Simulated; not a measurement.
Input

```yaml
crystal:
  lattice:
    - [-2.5611066625, 2.5639672947, 1.4154321302]
    - [2.5639672947, -2.5611066625, 1.4154321302]
    - [2.5736817726, 2.5736817726, -1.4101928771]
  atoms:
    - { symbol: Ge, position: [0.9999145614, 8.54386e-05, 0.0] }
    - { symbol: Ge, position: [0.7500854386, 0.2499145614, 0.5] }
hamiltonian:
  xc: r2scan
  pseudopotentials:
    kind: paw_fr
    paw:
      Ge: "pseudopotentials/Ge.paw"
basis:
  ecutwfc: 500
  fft_grid_basis: typed
kpoints:
  mp_grid: { grid: [13, 13, 9], shift: [0, 0, 0] }
magnetization:
  noncollinear: true
  spin_orbit: true
scf:
  occupations: { method: fermi_dirac, width: 0.1 }
```

Output

```
Engine: dft, x86_64-unknown-linux-gnu
Pseudopotentials: kind: paw_fr
Pseudopotential: Ge, paw_fr, valence charge 14, recommended cutoff 500 eV (meta_gga) 
Functional definition: r2SCAN
  parameter k0 = 0.174
  parameter k1 = 0.065
  parameter a1 = 4.9479
  exchange = r2scan_x(k0 = k0, k1 = k1, a1 = a1)
  correlation = r2scan_c
non-collinear run that drives no moment, with spin-orbit: no starting moment large enough to seed its density (crystal.atoms[].spin), no starting occupations that ask for one, no magnetisation constraint and no magnetic field, so the semilocal B_xc is pinned to zero
Crystal: 2 atoms, lattice volume = 37.361 Å³
Basis set: ecut = 500 eV, 941 PW (Γ), exchange–correlation on 120×120×120 points (64 copies of the dense FFT grid, shifted against one another)
Bands: 36, of which v1, the nominal top of the filled ones, is band 28 counted from 1 (27 counted from 0)
Symmetry: 4 space group operations + 4 with time reversal
Magnetic group: BNS 15.86 (UNI 93), of the structure as read, at distance tolerance 3.3e-5 Å
k-points: 413 of 1521
Projection manifold: j_resolved (fully-relativistic pseudo-atomic orbitals)
Non-local potential: Ge, projectors of the file, l = 0: 2, l = 1: 4, l = 2: 6, l = 3: 2
PAW form: soft (Blöchl's): semilocal exchange-correlation on the pseudo side does not see the compensation charge
PAW frozen core: Ge, regenerated for the run's functional (the file was generated under x = pbe(κ = 0.804, μ = 0.2195149727645171), c = pbe(β = 0.06672455060314922))
PAW one-centre angular grid: Ge, 590 points (default); XC on 269 of its mesh's 2687 points in the sphere
Initial density: superposition of atomic densities (chi_scale 0.1, normalization cell)
Initial wavefunctions: pseudopotential atomic-orbital guess
Functional: x = r2scan, c = r2scan; τ floored in thin density (d = 2e-4 eV/Å³)
iter 1 solved again at ethr=3.40e-4 eV; its pass at ethr=3.10e-3 eV (dr2=9.51e-2 eV) is discarded
SCF iter   1: F=—  HF=-8599.521307 eV  |F-HF|=—  |Δ(HF+E_count)|=         —  Δρ=2.30e-2  dr2=9.44e-2  dr2_τ=4.47e-4  dr2_m=0.00e0 (ungated)  ethr=3.40e-4  |M|=0.00e0 ∫|m|=0.00e0 μB  |m|>n=0.0e0 m-floor=0.0e0 τ_xc=0.0e0  β_m=0.30  ⟨swp⟩=1.2  Hψ=43879  notcnv=0
spin=Noncollinear: Kerker preconditioning applied to the charge; magnetization (m_x, m_y, m_z) channels mix plain (no charge-response kernel on spin).
SCF iter   2: F=—  HF=-8599.599147 eV  |F-HF|=—  |Δ(HF+E_count)|=   7.78e-2  Δρ=1.85e-2  dr2=6.48e-2  dr2_τ=2.08e-4  dr2_m=0.00e0 (ungated)  ethr=3.37e-4  |M|=0.00e0 ∫|m|=0.00e0 μB  |m|>n=0.0e0 m-floor=0.0e0 τ_xc=0.0e0  β_m=0.53  ⟨swp⟩=2.0  Hψ=10424  notcnv=0
SCF iter   3: F=—  HF=-8599.636813 eV  |F-HF|=—  |Δ(HF+E_count)|=   3.77e-2  Δρ=3.27e-3  dr2=2.27e-3  dr2_τ=2.19e-5  dr2_m=0.00e0 (ungated)  ethr=2.32e-4  |M|=0.00e0 ∫|m|=0.00e0 μB  |m|>n=0.0e0 m-floor=0.0e0 τ_xc=0.0e0  β_m=0.57  ⟨swp⟩=2.0  Hψ=10684  notcnv=0
SCF iter   4: F=—  HF=-8599.637731 eV  |F-HF|=—  |Δ(HF+E_count)|=   9.18e-4  Δρ=9.77e-4  dr2=1.46e-4  dr2_τ=8.57e-7  dr2_m=0.00e0 (ungated)  ethr=8.11e-6  |M|=0.00e0 ∫|m|=0.00e0 μB  |m|>n=0.0e0 m-floor=0.0e0 τ_xc=0.0e0  β_m=0.71  ⟨swp⟩=2.0  Hψ=13220  notcnv=0
SCF iter   5: F=—  HF=-8599.637897 eV  |F-HF|=—  |Δ(HF+E_count)|=   1.66e-4  Δρ=4.09e-4  dr2=5.15e-5  dr2_τ=1.07e-7  dr2_m=0.00e0 (ungated)  ethr=5.22e-7  |M|=0.00e0 ∫|m|=0.00e0 μB  |m|>n=0.0e0 m-floor=0.0e0 τ_xc=0.0e0  β_m=0.80  ⟨swp⟩=2.0  Hψ=9104  notcnv=0
SCF iter   6: F=—  HF=-8599.637945 eV  |F-HF|=—  |Δ(HF+E_count)|=   4.72e-5  Δρ=1.12e-4  dr2=5.29e-6  dr2_τ=7.49e-9  dr2_m=0.00e0 (ungated)  ethr=1.84e-7  |M|=0.00e0 ∫|m|=0.00e0 μB  |m|>n=0.0e0 m-floor=0.0e0 τ_xc=0.0e0  β_m=0.90  ⟨swp⟩=2.0  Hψ=9101  notcnv=0
SCF iter   7: F=—  HF=-8599.637949 eV  |F-HF|=—  |Δ(HF+E_count)|=   4.20e-6  Δρ=2.78e-5  dr2=2.68e-7  dr2_τ=5.04e-10  dr2_m=0.00e0 (ungated)  ethr=1.89e-8  |M|=0.00e0 ∫|m|=0.00e0 μB  |m|>n=0.0e0 m-floor=0.0e0 τ_xc=0.0e0  β_m=0.95  ⟨swp⟩=2.0  Hψ=9103  notcnv=0
SCF iter   8: F=-8599.637949 eV  HF=-8599.637949 eV  |F-HF|=1.20e-8  |Δ(HF+E_count)|=   1.40e-7  Δρ=5.08e-6  dr2=5.33e-9  dr2_τ=2.42e-11  dr2_m=0.00e0 (ungated)  ethr=3.57e-10  |M|=0.00e0 ∫|m|=0.00e0 μB  |m|>n=0.0e0 m-floor=0.0e0 τ_xc=0.0e0  ⟨swp⟩=2.0  Hψ=14889  notcnv=0
SCF 1 converged in 8 iterations: F = -8599.637949 eV  dr2 = 5.33e-9
SCF converged after 8 iterations
Magnetization: |M| = 0.0000 μB,  M = (+0.0000, +0.0000, +0.0000) μB
Absolute magnetization: 0.0000 μB (∫|m|)
  site 0: m = (+0.0000, +0.0000, +0.0000) μB, |m| = 0.0000 μB  (R = 1.10 Å)
  site 1: m = (+0.0000, +0.0000, +0.0000) μB, |m| = 0.0000 μB  (R = 1.10 Å)
Free energy (F): -8599.637949 eV
Harris-Foulkes:  -8599.637949 eV  (|F-HF|=1.20e-8)
Internal energy: -8599.617375 eV  (E = F + TS)
E sigma→0 (E₀):  -8599.627662 eV
Entropy (-TS):   -0.020574 eV (-10.287 meV/atom)
Fermi energy:    10.951158 eV
--- Per-component energies (eV) ---
  E_band       = -243.762748
  E_kinetic    = 221.055102
  E_local      = -4305.580751  (includes V_loc(G=0)·N_el)
  E_nonlocal   = 836.203189
  E_hartree    = 1888.150923
  E_xc         = -138.232707
  E_vxc        = -136.058952  (∫ρ·V_xc dr)
  E_paw        = -4058.866902  (= ΣΔE_a)
  E_vpaw       = -643.443828  (= ΣTr[D̂ρ^β])
  E_aug_tail   = 0.000030  (compensation charges beyond the density's cutoff)
  E_vtau       = 7.761272  (kinetic-family band-sum trace: ∫τ·v_τ [+ j·A + Jᵃ·Aᵃ] dr)
  E_ewald      = -3040.205059
  E_core_change = -2.141200  (= ΣΔE_core)
  E_smearing   = -0.020574  (= −TS)
  E_closure    = 0.000000  (closes the sum)
  Σ components = -8599.637949   (vs F -8599.637949, Δ=0.00e0)
```

Launched by

```sh
dft run input.yaml --threads 1 --pin off --max-ram 3584MiB --backend cpu --events-out ev --progress --plain --runs-dir out
```

On 1 thread of Intel(R) Xeon(R) Platinum 8259CL CPU @ 2.50GHz (Skylake/Cascade Lake) (shared host) this took about 220 s of wall time and 220 s of CPU time.
